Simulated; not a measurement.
## 4 guesses for Mg₃ZrN₂ and where they end

Computed with DFT PBE, scalar-relativistic, plane waves, PAW. All cells share a 420 eV cutoff and Γ-centred k meshes spaced at most about 0.3 Å⁻¹ (about 0.25 or finer for metals, 2π included). Collinear spin in cells that started with moments and kept them past the coarse steps, no spin elsewhere.

Each guess was relaxed in cell and atoms at zero pressure, within the symmetry of its start. These are static total energies at zero pressure. Coordination counts N atoms around Mg and Zr (those within 1.25 times the shortest such distance or 1.15 times the sum of covalent radii, 1.27 where that leaves under three; the shortest distance is added where it exceeds 1.18 times the sum of covalent radii; a slash parts the counts of unlike sites).

| guess | made from | start group | V start (Å³/atom) | end group | V end (Å³/atom) | coordination at the end | gap on mesh (eV) | largest moment (μB) | E over the lowest end (meV/atom) |
| --- | --- | --- | --- | --- | --- | --- | --- | --- | --- |
| 1 | random cell | I4/mmm | 17.2 | I4/mmm | 14.8 | Mg 2/4, Zr 4 | 0 | - | 0 |
| 2 | CeAl3Pt2 type | P6/mmm | 14.7 | P6/mmm | 13.4 | Mg 4, Zr 6 from 3.2 Å | 0 | - | 514 |
| 3 | random cell | P6/mmm | 18.0 | P6/mmm | 15.2 | Mg 4, Zr 12 from 3.8 Å | 0 | 0.4 | 1028 |
| 4 | random cell | P6/mmm | 18.0 | ? | ? | ? | ? | ? | ? |

Guess 4 as it starts:

```cif
data_structure
_symmetry_space_group_name_H-M 'P 1'
_symmetry_Int_Tables_number 1
_cell_length_a 3.8064
_cell_length_b 3.8064
_cell_length_c 8.6251
_cell_angle_alpha 90.000
_cell_angle_beta 90.000
_cell_angle_gamma 120.000
_cell_volume 108.22
loop_
_atom_site_label
_atom_site_type_symbol
_atom_site_fract_x
_atom_site_fract_y
_atom_site_fract_z
_atom_site_occupancy
Mg1 Mg 0.33333 0.66667 0.50000 1
Mg2 Mg 0.66667 0.33333 0.50000 1
Mg3 Mg 0.00000 0.00000 0.00000 1
Zr1 Zr 0.00000 0.00000 0.50000 1
N1 N 0.00000 0.00000 0.78010 1
N2 N 0.00000 0.00000 0.21990 1
```

Problem. Predict the end of this guess and its energy over the lowest end.

Solution. It ends in space group P6/mmm (No. 191), with a = 5.402 Å, c = 7.893 Å, 33.2 Å³/atom and no gap, without spin. It lies 1.20 eV/atom over the lowest end, above guess 3 and so the highest of the set. Counting N atoms around Mg and Zr, this end has Mg 2/6 from 3.7 Å, Zr 2 and the lowest (guess 1) has Mg 2/4, Zr 4.

```cif
data_structure
_symmetry_space_group_name_H-M 'P6/mmm'
_symmetry_Int_Tables_number 191
_cell_length_a 5.4023
_cell_length_b 5.4023
_cell_length_c 7.8933
_cell_angle_alpha 90.000
_cell_angle_beta 90.000
_cell_angle_gamma 120.000
_cell_volume 199.50
loop_
_atom_site_label
_atom_site_type_symbol
_atom_site_symmetry_multiplicity
_atom_site_Wyckoff_symbol
_atom_site_fract_x
_atom_site_fract_y
_atom_site_fract_z
_atom_site_occupancy
Mg1 Mg 2 d 0.33333 0.66667 0.50000 1
Mg2 Mg 1 a 0.00000 0.00000 0.00000 1
Zr1 Zr 1 b 0.00000 0.00000 0.50000 1
N1 N 2 e 0.00000 0.00000 0.75369 1
```

Formation energies are uncorrected and refer to the elements' standard structures at the same level (N₂ as a molecule).

Problem. Is the lowest end bound against the elements?

Solution. Yes: its formation energy is −0.68 eV/atom. It lies below the elements, which doesn't yet make it stable against other compounds or structures.

The magnetic state reached may not be the lowest. Cells relaxed within their symmetry can be saddle points. A lower structure may well exist outside this small set. Some structure types and database cells were kept out of the candidates from the start, so a known form may be missing.

Run times: 4 of the runs behind this (PBE cell relaxation; inputs of 6 atoms) took 2.8 to 5 min of wall time each, on one thread of Intel Xeon at 2.5 GHz (Skylake/Cascade Lake). Launch command: `dft run input.yaml --threads 1 --pin off --max-ram 2560MiB --backend cpu --events-out ev --progress --plain --runs-dir out`. The hosts were shared, and the program was a development build.
